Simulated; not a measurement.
ScB₂: a prediction, then the measurements

Theory: DFT PBE, scalar-relativistic, plane waves, PAW.

Plane waves to 420 eV, a k mesh through Γ of 18×18×14 on the computed 3-atom cell and Gaussian smearing (0.10 eV); no spin polarisation.

Relaxed structure:

```cif
data_structure
_symmetry_space_group_name_H-M 'P 1'
_symmetry_Int_Tables_number 1
_cell_length_a 3.1424
_cell_length_b 3.1424
_cell_length_c 3.5239
_cell_angle_alpha 90.000
_cell_angle_beta 90.000
_cell_angle_gamma 120.000
_cell_volume 30.13
loop_
_atom_site_label
_atom_site_type_symbol
_atom_site_fract_x
_atom_site_fract_y
_atom_site_fract_z
_atom_site_occupancy
Sc1 Sc 0.00000 0.00000 0.00000 1
B1 B 0.33333 0.66667 0.50000 1
B2 B 0.66667 0.33333 0.50000 1
```

| Property | Result |
| --- | --- |
| Space group | P6/mmm (No. 191) |
| Volume per atom | 10.04 Å³ |
| Formation energy from the elements' standard states (uncorrected) | -0.843 eV/atom |
| Kohn–Sham band gap | none (metal) |
| Density of states at the Fermi level | 1.0 states/eV per cell |
| Orbital (Löwdin) character within 0.5 eV of the Fermi level | Sc 3d 66 %, B 2p 30 % |
| Bader charge by site (e) | Sc (1 in the cell) 1.53, B (2 in the cell) -0.76 |

**Against measurements.**

Measured lattice constant a of ScB2: 3.146 Å (a printed reference work (data compilation)). This calculation gives 3.142 Å (-0.1 %). Measured lattice constant c of ScB2: 3.517 Å (a printed reference work (data compilation)). This calculation gives 3.524 Å (+0.2 %). The calculation is for 0 K without zero-point motion.

The cell was relaxed from a distorted copy of a database structure. Löwdin shares on free-atom orbitals overweight diffuse shells.

Wall-clock times with 3 atoms in the input, where recorded: PBE single point, 45 s; PBE cell relaxation, 49 s. They ran on one thread of Intel Xeon at 2.7 GHz. Launch command: `dft run input.yaml --threads 1 --pin off --max-ram 2560MiB --backend cpu --events-out ev --progress --plain --runs-dir out`. This isn't a like-for-like benchmark. The hosts were shared with other jobs. The program was a development build.
